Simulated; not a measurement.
Two free-standing sheets computed with an electronic-structure code: MoGe2N4 (MoSi2N4-type monolayer, relaxed with r2SCAN, a = 2.999 Å); Ti2CO2 (MXene monolayer, relaxed with r2SCAN, a = 3.019 Å). Levels count from the vacuum; they are Kohn-Sham or hybrid levels of free sheets, without interface dipoles, strain from stacking or quasiparticle shifts. The cells were built from prototypes, so some may not be known phases; spin polarisation is off.

```tsv
level	MoGe2N4 valence top (eV)	MoGe2N4 conduction bottom (eV)	Ti2CO2 valence top (eV)	Ti2CO2 conduction bottom (eV)
PBE	-5.40	-4.34	-5.68	-5.35
r2SCAN	-5.55	-4.45	-5.94	-5.39
HSE06	-5.90	-4.45	-6.21	-5.15
PBE0	-6.25	-4.15	-6.54	-4.81
```

**Work out the band offsets of the pair with HSE06.** Valence offset: -5.90 − (-6.21) = 0.31 eV, with MoGe2N4 on top. Conduction offset: |-4.45 − (-5.15)| = 0.70 eV, with Ti2CO2 lower.

**Which type of alignment is that, and where do carriers collect?** Type II: holes collect in MoGe2N4 and electrons in Ti2CO2, across an interlayer gap of -5.15 − (-5.90) = 0.75 eV. All levels in the table give this type.

**What is the lattice mismatch?** (3.019 − 2.999)/2.999 = +0.7 %, small enough for a commensurate stack with little strain.

**Do the edges of Ti2CO2 straddle the water redox levels at pH 0, −4.44 and −5.67 eV?** The conduction bottom, -5.15 eV, lies 0.71 eV below H⁺/H₂, and the valence top, -6.21 eV, 0.54 eV below O₂/H₂O: no.

The runs are scalar-relativistic, without spin-orbit coupling.

Where an edge lies off the special points, it is a point of the mesh or the k point where a search put PBE's edge or least direct gap, reused for the other functionals, whose own edges may lie a little apart; PBE's own value is read along its path and can be a few hundredths of an eV high.

The meshes of the hybrids are coarse, so their gaps aren't converged to the digits shown.

For some runs the program warns that the potential is rough where the density is thin, which bears on empty states near the vacuum.

Wall-clock times with 5 to 7 atoms in the input: PBE band structure (2 runs), 4.5 to 10 s each; r2SCAN single point (2 runs), 8.1 to 15 s each; PBE relaxation (2 runs), 32 to 41 s each; r2SCAN relaxation (2 runs), 41 to 55 s each; HSE06 single point (2 runs), 1.7 to 1.8 min each; PBE0 single point (2 runs), 1.8 to 1.9 min each. They ran on 4 threads of Arm Neoverse V2 or Intel Xeon Platinum 8259CL (Skylake/Cascade Lake). Each time covers all that its run computed. The hosts were shared, and the program was a development build.
